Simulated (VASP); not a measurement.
# AlN: forms and solvers of the BSE on one G0W0 step

AlN, P6_3mc (no. 186), 4 atoms in the cell. PBE, G0W0 and BSE; PAW potentials Al_GW, N_GW (PBE set).

GW step before the BSE: G0W0.

## Input

INCAR.step1:
```
SYSTEM = AlN
EDIFF = 1E-8 ; ENCUT = 420
ISMEAR = 0 ; KPAR = 4
LASPH = .True. ; LCHARG = .False.
LWAVE = .True. ; PREC = Accurate
SIGMA = 0.02
```

INCAR.step2, as INCAR.step1 but for:
```
- EDIFF = 1E-8
+ ALGO = Exact
+ EDIFF = 1E-7
+ ISTART = 1
+ LOPTICS = .True.
+ NBANDS = 128
+ NEDOS = 2000
+ NELM = 1
```

INCAR.step3:
```
SYSTEM = AlN
ALGO = EVGW0 ; ENCUT = 420
ENCUTGW = 120 ; ISMEAR = 0
ISTART = 1 ; KPAR = 4
LASPH = .True. ; LCHARG = .False.
LWAVE = .True. ; NBANDS = 128
NBANDSGW = 32 ; NELMGW = 1
NOMEGA = 96 ; OMEGAMAX = 20
PREC = Accurate ; PRECFOCK = Fast
SIGMA = 0.02
```

INCAR.step4:
```
SYSTEM = AlN
ALGO = BSE ; ANTIRES = 0
CSHIFT = 0.15 ; ENCUT = 420
ENCUTGW = 120 ; IBSE = 2
ISMEAR = 0 ; ISTART = 1
KPAR = 4 ; LASPH = .True.
LCHARG = .False. ; LWAVE = .False.
NBANDS = 128 ; NBANDSO = 4
NBANDSV = 8 ; NBSEEIG = 4
NOMEGA = 1000 ; OMEGAMAX = 25
PREC = Accurate ; PRECFOCK = Fast
SIGMA = 0.02
```

INCAR.step5, as INCAR.step4 but for:
```
- ANTIRES = 0
+ ANTIRES = 1
```

INCAR.step6 changes the same tag again: ANTIRES = 2.

INCAR.step7, as INCAR.step6 but for:
```
- ANTIRES = 2
+ ANTIRES = 0
+ LADDER = .False.
+ LHARTREE = .False.
```

INCAR.step8, as INCAR.step7 but for:
```
- ANTIRES = 0
- LHARTREE = .False.
+ ANTIRES = 2
```

INCAR.step9, as INCAR.step8 but for:
```
- ANTIRES = 2
- LADDER = .False.
+ ANTIRES = 0
+ LTRIPLET = .True.
```

INCAR.step10, as INCAR.step9 but for:
```
- IBSE = 2
- LTRIPLET = .True.
+ BSEPREC = High
+ IBSE = 3
```

INCAR.step11, as INCAR.step10 but for:
```
- BSEPREC = High
- IBSE = 3
+ IBSE = 1
```

INCAR.step12, as INCAR.step11 but for:
```
- IBSE = 1
+ IBSE = 2
+ SCISSOR = 0.3
```

INCAR.step13, as INCAR.step12 but for:
```
- NBANDSO = 4
- NBANDSV = 8
- SCISSOR = 0.3
+ NBANDSO = 1
+ NBANDSV = 1
```

INCAR.step14, as INCAR.step13 but for:
```
- NBANDSO = 1
- NBANDSV = 1
+ NBANDSO = 4
+ NBANDSV = 8
+ NBSEBLOCKO = 2
+ NBSEBLOCKV = 2
```

INCAR.step15, as INCAR.step14 but for:
```
- IBSE = 2
- KPAR = 4
- NBSEBLOCKO = 2
- NBSEBLOCKV = 2
- NBSEEIG = 4
+ BSEHOLE = 0.707 0.363 0.52
+ IBSE = 0
+ NBSEEIG = 3
```

INCAR.step16, as INCAR.step15 but for:
```
- BSEHOLE = 0.707 0.363 0.52
+ BSEELECTRON = 0.707 0.363 0.52
```

KPOINTS:
```
k-points
0
Gamma
  4 4 2
```

POSCAR:
```
AlN
1.0
    3.1130000000      0.0000000000      0.0000000000
   -1.5565000000      2.6959370820      0.0000000000
    0.0000000000      0.0000000000      4.9810000000
Al N
2 2
Direct
    0.6666666667      0.3333333333      0.5000000000
    0.3333333333      0.6666666667      0.0000000000
    0.6666666667      0.3333333333      0.8800000000
    0.3333333333      0.6666666667      0.3800000000
```

Commands (each step's output is kept before the next begins):
```
cat potpaw_PBE.64/Al_GW/POTCAR potpaw_PBE.64/N_GW/POTCAR > POTCAR
cp INCAR.step1 INCAR
mpirun -np 4 vasp_std > vasp.out
cp INCAR.step2 INCAR
mpirun -np 4 vasp_std > vasp.out
cp INCAR.step3 INCAR
mpirun -np 4 vasp_std > vasp.out
cp INCAR.step4 INCAR
mpirun -np 4 vasp_std > vasp.out
cp INCAR.step5 INCAR
mpirun -np 4 vasp_std > vasp.out
cp INCAR.step6 INCAR
mpirun -np 4 vasp_std > vasp.out
cp INCAR.step7 INCAR
mpirun -np 4 vasp_std > vasp.out
cp INCAR.step8 INCAR
mpirun -np 4 vasp_std > vasp.out
cp INCAR.step9 INCAR
mpirun -np 4 vasp_std > vasp.out
cp INCAR.step10 INCAR
mpirun -np 4 vasp_std > vasp.out
cp INCAR.step11 INCAR
mpirun -np 4 vasp_std > vasp.out
cp INCAR.step12 INCAR
mpirun -np 4 vasp_std > vasp.out
cp INCAR.step13 INCAR
mpirun -np 4 vasp_std > vasp.out
cp INCAR.step14 INCAR
mpirun -np 4 vasp_std > vasp.out
cp INCAR.step15 INCAR
mpirun -np 1 vasp_std > vasp.out
cp INCAR.step16 INCAR
mpirun -np 1 vasp_std > vasp.out
rm WFULL*.tmp
cp INCAR.step4 INCAR
mpirun -np 4 vasp_std > vasp.out
```

## Result

- Direct quasiparticle gap on the mesh (eV): 5.70
- Direct Kohn-Sham gap on the mesh (eV): 4.20

One ground state, settings moved in the last step alone:

| Settings | ε at zero frequency | First excitation (eV) | First bright (eV) | Time (s) |
|---|---|---|---|---|
| BSE, Tamm-Dancoff | 4.51 | 4.885 | 4.885 | 3 |
| BSE, ANTIRES 1 | 4.44 | 4.911 | 4.911 | 4 |
| BSE, ANTIRES 2 | 4.44 | 4.885 | 4.885 | 5 |
| independent quasiparticles | 3.89 | 5.700 | 5.700 | 2 |
| RPA on quasiparticles, ANTIRES 2 | 3.71 | 5.728 | 5.728 | 3 |
| triplet | – | 4.839 | – | 2 |
| Lanczos (IBSE 3) | 4.51 | – | – | 3 |
| time evolution (IBSE 1) | 4.49 | – | – | 7 |
| scissor of 0.3 eV on top | 4.38 | 5.185 | 5.185 | 4 |
| one valence and one conduction band | 1.53 | 4.907 | 4.907 | 1 |
| matrix set up in blocks of bands | 4.51 | 4.885 | 4.885 | 18 |
| old driver (IBSE 0) with the exciton's density, on one core | 4.51 | 4.885 | 4.885 | 8 |
| electron held instead of the hole, on one core | 4.51 | 4.885 | 4.885 | 8 |
| diagonal screening alone | 4.53 | 4.862 | 4.862 | 3 |

Make-up of the lowest excitation in the first BSE or Casida row on this mesh:

| k point | From band | To band | Share |
|---|---|---|---|
| 0.000 0.000 0.000 | 8 | 9 | 0.99 |
| 0.250 0.000 0.000 | 7 | 9 | 0.00 |
| 0.250 -0.250 0.000 | 7 | 9 | 0.00 |
| -0.250 0.250 0.000 | 7 | 9 | 0.00 |
| 0.000 0.250 0.000 | 7 | 9 | 0.00 |
| -0.250 0.000 0.000 | 7 | 9 | 0.00 |

Limits: The 4×4×2 mesh is coarse for a spectrum: peaks stand apart that a denser mesh merges, and ε at zero frequency comes out too high; bands, mesh and cutoff of the G0W0 step are small, so absolute energies aren't converged; the pairs hold 4 valence and 8 conduction bands, and what lies beyond is missing from ε; ε and the spectrum are means over the tensor's diagonal, which can differ by direction here; on so coarse a mesh the pull between electron and hole comes out too strong, so excitations lie too far below the gap.

VASP 6.6.1 took 111 s on 4 cores (Intel Xeon Platinum 8259CL @ 2.50GHz (Skylake/Cascade Lake)), a shared host.
